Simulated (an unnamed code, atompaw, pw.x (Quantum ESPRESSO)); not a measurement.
# Equation-of-state test of one PAW (atompaw) potential (N (Z = 7))

| Item | Value |
| --- | --- |
| Element | N (Z = 7) |
| Generator | atompaw 4.2.0.5 |
| Type | PAW |
| Functional | PBE |
| Relativity | scalar-relativistic |
| Frozen core | [He] |
| Valence charge | 5 |
| Reference configuration | 2s2 2p3 |
| Partial waves | 2s (bound): rc 1.15 bohr; 2s channel at 0.8 Ry: rc 1.15 bohr; 2p (bound): rc 3.00 bohr; 2p channel at 0.05 Ry: rc 3.00 bohr; 3d channel at 0.05 Ry: rc 2.90 bohr |
| Local potential | ultrasoft scheme with l = 3 at -0.5 Ry, radius 2.95 bohr |
| Core correction | smooth core density matched at 1.90 bohr |
| Augmentation charge | sinc compensation charge, radius 2.65 bohr; PAW radius 3.00 bohr; waves and projectors: custom polynom vanderbiltortho |

Atomic tests: cutoffs needed: 25 Ry and 40 Ry (the cutoffs (Ry, on a coarse ladder) from which the occupation-weighted sum of valence levels, in a spherical-Bessel basis at the reference potential, stays within 10 and 1 mRy of its value at 400 Ry); ghost test: no extra level below or beside the all-electron valence levels (s, p, d, f tested) (spherical-Bessel basis up to 400 Ry, 20 bohr box); lowest eigenvalue of the overlap operator: 0.80 (s channel).

Crystal test: fcc N in pw.x 7.5, no spin, 18³ k-points, Fermi–Dirac smearing 0.01 Ry, cutoffs 50/500 Ry. The reference is all-electron LAPW (unnamed code) with the same functional, mesh and smearing; V0 and B0 come from Birch–Murnaghan fits to the pressures at five volumes. Errors are pseudo minus all-electron; Δ is the rms difference of the E(V) curves that follow from these fits, minima aligned, over ±6 % about the mean V0. Mesh and smearing are coarse, so the numbers serve the comparison and aren't converged zero-temperature values; the lattice is a test structure that the element need not adopt. Spin polarisation is left out.

```
V (Å³/atom)  P all-electron (GPa)  P pseudo (GPa)
      7.222                 10.44           57.32
      7.412                  5.03           44.86
      7.602                  0.28           34.22
      7.792                 -3.90           25.11
      7.982                 -7.58           17.32
```

All-electron: a0 = 3.123 Å (V0 = 7.61 Å³/atom), B0 = 177.0 GPa.

Pseudopotential: mean pressure error (GPa): +34.91. The pressure does not cross zero within the volumes sampled, so no fit is given. The largest radius (3.00 bohr) exceeds half the bond length (2.09 bohr), so the spheres overlap, which is one possible source of error among others. This is a poor potential for the solid.

Question: At the middle volume, how do free energy and pressure move when the wave cutoff is lowered (ecutrho held at 500 Ry)?

Answer:

```json
{"cutoff (Ry)": "22", "shift of F (meV/atom)": "+139.8", "shift of P (GPa)": "-4.49"}
{"cutoff (Ry)": "30", "shift of F (meV/atom)": "+46.4", "shift of P (GPa)": "-3.38"}
{"cutoff (Ry)": "40", "shift of F (meV/atom)": "+5.1", "shift of P (GPa)": "-0.77"}
```

The run at the middle volume (195 k-points, 7 iterations) took about 4.6 s on one core of a shared host (AMD EPYC 9R45 96-Core Processor, 96 threads, 376 GiB, load 71).
